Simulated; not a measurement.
Theory: DFT PBE, scalar-relativistic, plane waves, PAW. All cells share a 420 eV cutoff and Γ-centred k meshes spaced at most about 0.3 Å⁻¹ (about 0.25 or finer for metals, 2π included). No spin polarisation.

Each guess is relaxed in cell and atoms at zero pressure, on a coarse mesh first where it starts far from rest and then on a converged one. The steps can't lower the symmetry of the start, but it can rise. Energies are static (0 K, no zero-point motion).

Two unrelaxed guesses for LiZr₃N₂:

A.

Space group Cmmm (No. 65). a = 4.973 Å, b = 8.317 Å, c = 3.888 Å, α = 90.00°, β = 90.00°, γ = 90.00°
| atom | site | symmetry | x | y | z |
| --- | --- | --- | --- | --- | --- |
| Li | 2b | mmm | 0.5000 | 0.0000 | 0.0000 |
| Zr | 4i | m2m | 0.5000 | 0.3389 | 0.0000 |
| Zr | 2d | mmm | 0.0000 | 0.0000 | 0.5000 |
| N | 4f | ..2/m | 0.2500 | 0.2500 | 0.5000 |

B.

Space group R-3m:H (No. 166). a = 4.970 Å, b = 4.970 Å, c = 12.251 Å, α = 90.00°, β = 90.00°, γ = 120.00°
```csv
atom,site,symmetry,x,y,z
Li,3b,-3m,0.3333,0.6667,0.1667
Zr,9e,.2/m,0.0000,0.5000,0.0000
N,6c,3m,0.0000,0.0000,0.1247
```

Problem. Where do they end, and which end is lower?

Solution. A ends lower, by 0.54 eV/atom. A: Cmmm at 13.4 Å³/atom → Cmmm at 17.8 Å³/atom; B: R-3m at 14.6 Å³/atom → R-3m at 23.3 Å³/atom. Counting N atoms around Li and Zr (those within 1.25 times the shortest such distance or 1.15 times the sum of covalent radii, 1.27 where that leaves under three; the shortest distance is added where it exceeds 1.18 times the sum of covalent radii; a slash parts the counts of unlike sites), the end of A has Li 8 from 3.6 Å, Zr 4/4 from 3.2 Å and the end of B has Li 2, Zr 2. End of A. Conventional cell: a = 6.079 Å, b = 11.205 Å, c = 3.129 Å. Li has 2 Zr at 2.71 Å, 2 Li at 3.13 Å, 4 Zr at 3.42 Å and 8 N at 3.55 Å; around Zr on a site of symmetry m2m lie 4 N at 2.18 Å, 1 Li at 2.71 Å and 6 Zr at 3.04–3.29 Å; N is surrounded by 4 Zr at 2.18 Å, 4 N at 3.04–3.13 Å, 2 Zr at 3.19 Å and 4 Li at 3.55 Å; 1 more site not described. End of B. Conventional cell: a = 7.130 Å, c = 9.531 Å. Li is surrounded by 2 N at 1.91 Å and 6 Zr at 2.60 Å; around Zr lie 2 N at 2.08 Å, 2 Li at 2.60 Å, 4 Zr at 3.57 Å and 4 Zr at 3.79 Å; N is surrounded by 1 Li at 1.91 Å and 3 Zr at 2.08 Å.

Ends held by symmetry can be saddle points. Neither end is the lowest form computed: that has space group P6/mmm (No. 191) and lies 253 meV/atom below the better end. Some types were kept out of the candidates beforehand, so the set may lack a known form.
